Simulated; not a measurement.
A run on Sr2ZrGeO6 on the sites of the cubic perovskite structure (relaxed group P4/mmm) left the output below. The cell was relaxed beforehand with r2SCAN.

Structure:
```cif
data_structure
_symmetry_space_group_name_H-M 'P 1'
_symmetry_Int_Tables_number 1
_cell_length_a 4.0365
_cell_length_b 4.0365
_cell_length_c 7.8153
_cell_angle_alpha 90.000
_cell_angle_beta 90.000
_cell_angle_gamma 90.000
_cell_volume 127.34
loop_
_atom_site_label
_atom_site_type_symbol
_atom_site_fract_x
_atom_site_fract_y
_atom_site_fract_z
_atom_site_occupancy
Sr1 Sr 0.00000 0.00000 0.73159 1
Zr1 Zr 0.50000 0.50000 0.00000 1
O1 O 0.00000 0.50000 0.00000 1
O2 O 0.50000 0.00000 0.00000 1
O3 O 0.50000 0.50000 0.73145 1
Sr2 Sr 0.00000 0.00000 0.26841 1
Ge1 Ge 0.50000 0.50000 0.50000 1
O4 O 0.00000 0.50000 0.50000 1
O5 O 0.50000 0.00000 0.50000 1
O6 O 0.50000 0.50000 0.26855 1
```

Main lines of the log:
```
scf.n_extra_bands = 6 over 41 filled bands (N_el = 82.0): the run solves 47 bands
Functional definition: HSE06
Crystal: 10 atoms, lattice volume = 127.337 Å³
Basis set: ecut = 420 eV, 2491 PW (Γ)
Bands: 47, of which v1, the nominal top of the filled ones, is band 41 counted from 1 (40 counted from 0)
Symmetry: 16 space group operations
Space group: P4/mmm (ITA 123)
k-points: 12 of 32
[warm-up without exact exchange]
SCF 1 stopped early in 3 iterations: F = -18984.021042 eV  dr2 = 3.10e-4
[exact exchange on]
Exchange kernel: α = 0.2500, screened, ω = 0.2079 Å⁻¹, Wigner–Seitz truncation, v(0) = 1034.5898 eV·Å³, q-mesh 4×4×2
SCF 2 stopped early in 7 iterations: F = -18991.584095 eV  dr2 = 3.41e-6
hybrid outer 1: dexx = +4.395e-2 eV, tail = 9.66e-5 eV
SCF 3 converged in 7 iterations: F = -18991.583848 eV  dr2 = 6.35e-10
hybrid outer 2: dexx = +1.335e-6 eV, tail = 2.77e-8 eV, Δε = 4.85e-3 eV, ΔF = 7.16e-3 eV/Å
NSCF: frozen V_eff on 6 k-points
hybrid SCF converged: 2 outer / 14 inner (+3 warm-up)
Free energy (F): -18991.583848 eV
Fermi energy:    8.574873 eV
--- Forces (eV/Å), atoms counted from 1 ---
  atom   1  Sr      0.00000      0.00000    -0.05473
  atom   2  Zr      0.00000      0.00000      0.00000
  atom   3  O       0.00000      0.00000      0.00000
  atom   4  O       0.00000      0.00000      0.00000
  atom   5  O       0.00000      0.00000      0.02531
  atom   6  Sr      0.00000      0.00000      0.05473
  atom   7  Ge      0.00000      0.00000      0.00000
  atom   8  O       0.00000      0.00000      0.00000
  atom   9  O       0.00000      0.00000      0.00000
  atom  10  O       0.00000      0.00000    -0.02531
--- Stress (GPa, compression-positive) ---
       -1.084641       0.000000       0.000000
        0.000000      -1.084641       0.000000
        0.000000       0.000000      -1.082414
  P = ⅓ Tr σ = -1.0839 GPa (-10.839 kbar)
--- Band table (eV; the first three rows and the last of 12) ---
  k-point 0: bands = […, 7.4619, 7.7510, 7.7590, 7.7590, 8.1284, 8.1284, 12.5137, 13.6712, 14.3161, 14.3161, …]
  k-point 1: bands = […, 7.0277, 7.0656, 7.7468, 7.7468, 8.0716, 8.0716, 13.6442, 13.6789, 14.5211, 14.5211, …]
  k-point 2: bands = […, 7.0354, 7.3091, 7.4303, 7.5074, 7.9867, 7.9910, 13.6519, 14.4982, 15.0129, 15.4669, …]
  k-point 11: bands = […, 7.4186, 7.5192, 8.1291, 8.1291, 8.5058, 8.5287, 16.1703, 16.1703, 16.8345, 17.4617, …]
```

bands.tsv, columns around the gap (it counts bands from 0):
```tsv
# k_distance	band_36	band_37	band_38	band_39	band_40	band_41	band_42	band_43	band_44
# fermi_ev = 8.574873
# [0, 0, 0] at k_distance = 0.000000
# [0, 0.5, 0] at k_distance = 0.778297
# [0.5, 0.5, 0] at k_distance = 1.556595
# [0, 0, 0.5] at k_distance = 2.728380
# [0, 0.5, 0.5] at k_distance = 3.506677
# [0.5, 0.5, 0.5] at k_distance = 4.284975
# levels_relative_to = fermi_ev
0.000	-0.824	-0.816	-0.816	-0.446	-0.446	3.939	5.096	5.741	5.741
0.778	-1.554	-1.547	-1.077	-0.659	-0.054	6.135	6.857	7.896	8.302
1.557	-1.055	-0.106	-0.008	0.000	0.000	7.551	7.551	8.198	8.422
2.728	-1.509	-0.828	-0.828	-0.503	-0.503	5.069	5.104	5.946	5.946
3.507	-1.256	-1.106	-1.030	-0.746	-0.281	6.191	7.802	7.888	7.940
4.285	-1.056	-0.446	-0.446	-0.069	-0.046	7.595	7.595	8.260	8.887
```
In order the rows are Γ, X, M, Z, R, A.

Problem. Reconstruct the input.

Solution.
```yaml
crystal:
  # lattice and atoms as above
kpoints:
  mp_grid: { grid: [4, 4, 2] }
  band_path:
    path:
      - [0.0, 0.0, 0.0]
      - [0.0, 0.5, 0.0]
      - [0.5, 0.5, 0.0]
      - [0.0, 0.0, 0.5]
      - [0.0, 0.5, 0.5]
      - [0.5, 0.5, 0.5]
    npoints: 1
hamiltonian:
  xc: hse06
scf:
  occupations: { method: fixed }
  n_extra_bands: 6
output:
  forces: true
  stress: true
  eigenvalues: true
```
The exchange loop shows exact exchange. A single point prints forces and stress when the output block asks for them. Keys that only write grids to files are left aside. This is the file that was run, less any keys that only write grids; thresholds and some counts can't be read off the log exactly.

Command: `dft run input.yaml --threads 4 --pin off --max-ram 6451MiB --backend cpu --events-out ev --progress --plain --runs-dir out`. It took 49 s on 4 threads of Intel(R) Xeon(R) Platinum 8488C (Sapphire Rapids) (shared host), load about 0.5 per core; peak host memory 2.2 GiB.

The calculation is spin-unpolarised, and the structure need not be a phase that has been made.

The runs are scalar-relativistic, without spin-orbit coupling.

The program warns that its thresholds are loose for a hybrid's stress.

The meshes of the hybrids are coarse, so their gaps aren't converged to the digits shown.
